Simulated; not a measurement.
From formation energies to a reaction energy: MgZn2O3

The calculation used DFT PBE, scalar-relativistic, plane waves, PAW. All cells share a 420 eV cutoff and Γ-centred k meshes spaced at most about 0.3 Å⁻¹ (2π included). No spin polarisation.

The zero of energy is the elements' standard structures at the same level (O₂ as a molecule); no fitted shifts are applied.

Temperature and zero-point effects are left out.

A trial structure of MgZn2O3 (reached from: Mg and Zn ordered on zinc blende sites; relaxed: space group P3m1 (No. 156), a = 3.268 Å, c = 7.964 Å) has a formation energy of -1.813 eV/atom. At its composition the lowest mixture among the elements and 18 reference phases computed alike (known compounds that weren't computed, and may change it: Mg21Zn25, Mg4Zn7) consists of these:

```tsv
phase	source	ΔE_f (eV/atom)
MgO (Fm-3m)	Materials Project	-2.685
ZnO (P6_3mc)	Materials Project	-1.424
```

Question: Write the balanced decomposition and find its energy per atom, per formula unit and per mole of formula units.

Answer: Balancing Mg, Zn and O gives MgZn2O3 → MgO + 2 ZnO. The left side holds 6 atoms, and the products take 2/6 (MgO) and 4/6 (ZnO) of them. The mixture therefore lies at 2/6 × (-2.685) + 4/6 × (-1.424) = -1.844 eV/atom. The reaction energy is -1.844 − (-1.813) = -0.031 eV/atom. Times 6 atoms that is -0.186 eV per MgZn2O3, and times 96.485 it is -18 kJ per mole of MgZn2O3. Decomposition is downhill, so the trial structure is unstable against this mixture.
